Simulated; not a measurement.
## Formation energy of Ti3Sn

```yaml
crystal:
  lattice:
    - [4.11240, 0.00000, 0.00000]
    - [0.00000, 4.11240, 0.00000]
    - [0.00000, 0.00000, 4.11240]
  atoms:
    - { symbol: Ti, position: [0.50000, 0.50000, 0.00000] }
    - { symbol: Ti, position: [0.50000, 0.00000, 0.50000] }
    - { symbol: Ti, position: [0.00000, 0.50000, 0.50000] }
    - { symbol: Sn, position: [0.00000, 0.00000, 0.00000] }
```

The cell comes from a relaxation on PAW files under the same functional, begun from a database entry that needn't be the ground state.

Level of theory: DFT with PBEsol, scalar-relativistic, in the program; a Γ-centred 9×9×9 k mesh, Fermi–Dirac smearing of 0.05 eV, no spin polarisation. LAPW: all electrons, basis error target 0.5 meV/atom; PAW: frozen-core files, cutoff 420 eV.

The elements are taken as Sn alpha-Sn, Ti hcp, each relaxed on PAW files under the same functional and computed by the same method as the compound; zero-point and thermal terms are left out.

Spin–orbit coupling is left out, which matters for the heavy atoms. The PAW files were made under PBE.

Task: Give the formation energy by each method, with the residual pressure at this cell and the LAPW gap.

Result: 

```json
{"method": "LAPW", "ΔE(formation) (eV/atom)": "-0.320", "P at this cell (GPa)": "0.01", "gap (eV)": "0.00"}
{"method": "PAW", "ΔE(formation) (eV/atom)": "-0.320", "P at this cell (GPa)": "0.02", "gap (eV)": "–"}
```

Task: Give the LAPW value for one formula unit in kJ/mol.

Result: -0.320 eV/atom × 4 atoms × 96.485 kJ/(mol·eV) = -123.5 kJ/mol, at zero temperature and without zero-point motion.

Of two timed runs behind this (inputs of 4 atoms), the shorter needed 2.7 s of wall time and the longer 25 s, on one thread of Intel Xeon 6975P-C (Granite Rapids). Launch command: `dft run input.yaml --threads 1 --pin off --max-ram 3072MiB --backend cpu --events-out ev --progress --plain --runs-dir out`. The hosts were shared with other jobs. The program was a development build.
